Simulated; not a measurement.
Computed with DFT PBE, scalar-relativistic, plane waves, PAW. Settings: cutoff 420 eV, Γ-centred meshes spaced at most about 0.3 Å⁻¹, and about 0.25 Å⁻¹ or finer for metals (2π included), Gaussian smearing. No spin polarisation in the final relaxations.

All energies are static (0 K, no zero-point motion).

Compare these two cells of LaSb, each relaxed at this level.

A. Space group P6/mmm (No. 191), hexagonal, a = 5.633 Å, c = 5.880 Å. La has 3 Sb at 3.25 Å and 3 La at 3.25 Å; around Sb on its first site lie 2 Sb at 2.94 Å and 6 La at 3.25 Å; Sb on its second site has 2 Sb at 2.94 Å.

B. Space group P4/mmm (No. 123), tetragonal, a = 4.570 Å, c = 8.366 Å. La is surrounded by 4 Sb at 3.17 Å; Sb has 4 La at 3.17 Å and 4 Sb at 3.23 Å.

**Question.** Which form is favoured at zero pressure, and by what margin per atom?

**Answer.** B is lower, by 0.34 eV/atom. A has space group P6/mmm (No. 191), 40.4 Å³/atom and no gap on its mesh; B has space group P4/mmm (No. 123), 43.7 Å³/atom and no gap. Counting Sb atoms around La (those within 1.25 times the shortest such distance or 1.15 times the sum of covalent radii, 1.27 where that leaves under three), A has La 3 and B has La 4. A holds Sb–Sb chains (shortest 2.94 Å); in B the shortest Sb–Sb distance is 3.23 Å, near bonding range too. The lower one is the more open, so pressure narrows the difference. Both come from invented guesses. The part of the Crystallography Open Database at hand lists LaSb in space group No. 225, which no cell shown has.

These runs have no spin–orbit coupling, which can matter for Sb. A magnetic state wasn't ruled out in cells without spin, among them P6/mmm. Cells relaxed within their symmetry can be saddle points.

Cost: of two of the runs behind this (PBE cell relaxation; inputs of 4 atoms), the shorter took 1.7 min of wall time and the longer 2.8 min, on one thread of Intel Xeon Platinum 8488C (Sapphire Rapids). Launch command: `dft run input.yaml --threads 1 --pin off --max-ram 2560MiB --backend cpu --events-out ev --progress --plain --runs-dir out`. The hosts were shared with other jobs. The program was a development build.
